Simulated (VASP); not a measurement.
Si4W:

```
Si W
1.0
     4.45398    0.00000    0.00000
    -2.22699    3.85726    0.00000
     0.00000    0.00000    4.53140
Si W
4 1
Direct
  0.33333 0.66667 0.81797
  0.33333 0.66667 0.18203
  0.66667 0.33333 0.18203
  0.66667 0.33333 0.81797
  0.00000 0.00000 0.00000
```

The cell was built by a generator and needn't be a form met in nature.

Program: VASP 6.6.1. Alike in all runs: potentials or basis VASP PAW PBE potentials, release 64 (Si, W_sv); cell as given; cutoff (eV) 520.

Order these runs on this cell by their pressure, lowest first.
A. level PBE; spin off; k mesh 7 × 7 × 6; smearing fermi-dirac 0.05 eV
B. level PBE+TS; spin SOC, no magnetisation; k mesh 5 × 5 × 5; smearing gaussian 0.05 eV
C. level RPBE+D4+U; spin off; U W d U = 8 eV; k mesh 7 × 7 × 6; smearing gaussian 0.1 eV

B (47.7 GPa), C (51.5 GPa), A (54.6 GPa).

Caveats: the pressure on the cell as given is tens of GPa; the PAW data sets were made with another functional, which shifts forces and pressure a little (some runs); U without spin polarisation on a metal has little footing (some runs); pairwise dispersion overbinds metals, which lowers pressure and volume (some runs); the U is typed as a test and isn't derived for this compound (some runs).

Cost: 3 timed runs behind this (inputs of 5 atoms) took 58 s to 2.5 min of wall time each, on one MPI rank of Intel Xeon Platinum 8375C (Ice Lake). For example: PBE single point, 59 s. Launch command of the longest: `mpirun -np 1 vasp_ncl > vasp.out`. The hosts were shared, so the times are rough.
